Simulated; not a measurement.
Put Hf3O in R-3c (No. 167): Hf on 18e; O on 6b. Recipe of this trial structure of Hf3O: species swapped into a database cell of Zr3O, with Hf on the Zr sites.

The calculation used DFT PBE, scalar-relativistic, plane waves, PAW. Cutoff 420 eV, Γ-centred mesh, Gaussian smearing, no spin polarisation.

The zero of energy is the elements' standard structures at the same level (O₂ as a molecule); no fitted shifts are applied.

Question: Predict the relaxed structure.

Answer:

Space group R-3c:H (No. 167). a = 5.597 Å, b = 5.597 Å, c = 15.401 Å, α = 90.00°, β = 90.00°, γ = 120.00°
```csv
atom,site,symmetry,x,y,z
Hf,18e,.2,0.3370,0.0000,0.2500
O,6b,-3.,0.6667,0.3333,0.3333
```

It has the anti-AlF3 type. Hf is surrounded by 2 O at 2.26 Å and 12 Hf at 3.17–3.27 Å; O is surrounded by 6 Hf at 2.26 Å. Another local minimum with the same sites may exist.

Question: Where does its energy lie, and is it a metal?

Answer: The energy over the elements is −1.32 eV/atom and the gap on the 6×6×6 mesh of the 8-atom cell is 0 eV (a metal). Whether it is stable depends on the other phases of the system, which aren't compared here.

The last run used Gaussian smearing of 0.10 eV. Spin–orbit coupling, which can matter for Hf, is left out. A structure relaxed within its symmetry needn't be a true minimum.

Of two of the runs behind this (PBE cell relaxation; inputs of 8 atoms), the shorter took 29 s of wall time and the longer 3.1 min, on one thread of Arm Neoverse V2. Launch command: `dft run input.yaml --threads 1 --pin off --max-ram 2560MiB --backend cpu --events-out ev --progress --plain --runs-dir out`. The hosts were shared with other jobs. The program was a development build.
